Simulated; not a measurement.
All numbers below come from an electronic-structure code, DFT PBE, scalar-relativistic, plane waves, PAW. Cutoff 420 eV, Γ-centred meshes of about 0.25 Å⁻¹ or finer for metals and 0.3 Å⁻¹ for insulators (2π included), Gaussian smearing. No spin polarisation.

Relaxed structures of La₂Nb₃, with energies over the first row. Coordination counts all near atoms (those within 1.25 times the shortest distance at each site; a plus sign parts nearer from farther groups; a slash parts the counts of unlike sites).

| # | form | sites | V (Å³/atom) | coordination | ΔE (meV/atom) |
| --- | --- | --- | --- | --- | --- |
| 1 | P-3m1 | La 3e, 1a; Nb 6i | 26.5 | La 4+10/18, Nb 4+2 | 0 |
| 2 | P-6m2 | La 1a, 1d; Nb 2i, 1b | 27.0 | La 2+6/9, Nb 1/11 | 108 |

A further structure, relaxed alike:

```cif
data_structure
_symmetry_space_group_name_H-M 'Cmmm'
_symmetry_Int_Tables_number 65
_cell_length_a 7.0574
_cell_length_b 11.6694
_cell_length_c 3.1153
_cell_angle_alpha 90.000
_cell_angle_beta 90.000
_cell_angle_gamma 90.000
_cell_volume 256.56
loop_
_atom_site_label
_atom_site_type_symbol
_atom_site_symmetry_multiplicity
_atom_site_Wyckoff_symbol
_atom_site_fract_x
_atom_site_fract_y
_atom_site_fract_z
_atom_site_occupancy
La1 La 4 e 0.25000 0.25000 0.00000 1
Nb1 Nb 2 c 0.50000 0.00000 0.50000 1
Nb2 Nb 4 g 0.17845 0.00000 0.00000 1
```

**Question.** Where does it fall in the ranking, and at what energy?

**Answer.** It is the highest, 148 meV/atom above row 1, with space group Cmmm (No. 65) and 25.7 Å³/atom. Counting all near atoms, this cell has La 4+2, Nb 4+2/7 and row 1 has La 4+10/18, Nb 4+2. La has 2 Nb at 2.96 Å, 2 La at 3.12 Å, 2 La at 3.53 Å and 4 Nb at 3.75 Å; Nb on a site of symmetry mmm is surrounded by 4 Nb at 2.75 Å, 2 Nb at 3.12 Å and 8 La at 3.75 Å; around Nb on a site of symmetry 2mm lie 1 Nb at 2.52 Å, 2 Nb at 2.75 Å, 2 La at 2.96 Å and 2 Nb at 3.12 Å.

Even the lowest cell shown lies +0.51 eV/atom against the elements' standard structures at this level. A magnetic state wasn't ruled out in cells without spin, among them P-6m2. Trial moments fell under 0.15 μB along the way in P-3m1, P-6m2 and Cmmm; another start might hold them. Row 1 has imaginary phonons (to 63i cm⁻¹ on its k mesh, which matters in a metal), so it may be a saddle point. Other cells relaxed within their symmetry can be saddle points. Some types were kept out of the candidates beforehand, so the set may lack a known form.

Wall times, where recorded: PBE single point (3 runs, 5 to 10 atoms), 50 to 69 s each on one thread; PBE cell relaxation (3 runs, 5 to 10 atoms), 79 s to 3.9 min each on one thread; PBE phonon run, 42 min on 3 threads. They ran on Arm Neoverse V1. Launch command of the longest: `dft run input.yaml --threads 3 --pin off --max-ram 7680MiB --backend cpu --events-out ev --progress --plain --runs-dir out`. The times give a sense of scale, and aren't a controlled comparison. The hosts were shared, and the program was a development build.
